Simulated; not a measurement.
Which arrangement of a defect in zincblende ZnS is lowest?

Calculated with an electronic-structure code (density functional theory, PAW, plane waves); no spin–orbit coupling unless a column names it. Supercell Zn31S31, charge 0, a = 10.713 Å, b = 10.713 Å, c = 10.713 Å, α = 90.00°, β = 90.00°, γ = 90.00°, the single k point (¼, ¼, ¼) without its symmetry partners. All starts hold the same atoms, so total energies compare directly. Each was relaxed with PBEsol in a fixed cell; other functionals are single points on PBEsol atoms.

Starts (places in fractions of the cell):
- start 1: a Zn vacancy and a S vacancy, 6.96 Å apart on the ideal sites at (0.500, 0.500, 0.500; 0.125, 0.125, 0.125)
- start 2: a Zn vacancy and a S vacancy, 4.44 Å apart on the ideal sites at (0.500, 0.500, 0.500; 0.125, 0.625, 0.625)
- start 3: a Zn vacancy and a S vacancy, 2.32 Å apart on the ideal sites at (0.500, 0.500, 0.500; 0.625, 0.625, 0.625)
- start 4: a Zn vacancy and a S vacancy, 5.84 Å apart on the ideal sites at (0.500, 0.500, 0.500; 0.125, 0.125, 0.625)

**Question.** Which start is likely to end lowest, and by about how much?

**Answer.** PBEsol: start 3, by 0.73 eV over the next; HSE06: start 3, by 0.80 eV over the next.

```tsv
start	PBEsol energy above the lowest (eV)	HSE06 energy above the lowest (eV)	moment (μB; PBEsol, HSE06)	nearest atoms at the end (Å)
start 1	1.07	1.18	0 (no spin)	S 2.16, S 2.21, S 2.21, S 2.21
start 2	0.73	0.80	0 (no spin)	S 2.12, S 2.17, S 2.17, S 2.20
start 3	0.00	0.00	0 (no spin)	S 2.18, S 2.18, S 2.18
start 4	0.88	0.95	0 (no spin)	S 2.12, S 2.20, S 2.20, S 2.28
```

The functionals agree on the lowest. By HSE06 the Boltzmann weight of the second against the lowest is about 9e-05 at 1000 K, before site counts and vibrations. By HSE06, against the pair started farthest apart (start 1), the nearest (start 3) lies 1.18 eV lower; the far pair isn't yet free of its partner and images.

Nearest atoms count from the first placed atom, else from the first vacant site. Each end is a point of small forces, not tested as a minimum, and a lower structure may exist that no start reached.

Wall time of the runs with 62 atoms in the input: PBEsol relaxation (4 runs), 4 to 4.9 s each; HSE06 single point (4 runs), 21 s each. They ran on one NVIDIA GB200 GPU, with 8 threads of Arm Neoverse V2. Launch command: `dft run in.yaml --threads 8 --pin off --max-ram 118750MiB --runs-dir r --events-out ev --progress --plain --backend cuda --devices 0, --max-vram 170GiB`. This isn't a like-for-like benchmark. The hosts were shared, so the times are rough. The program was a development build.
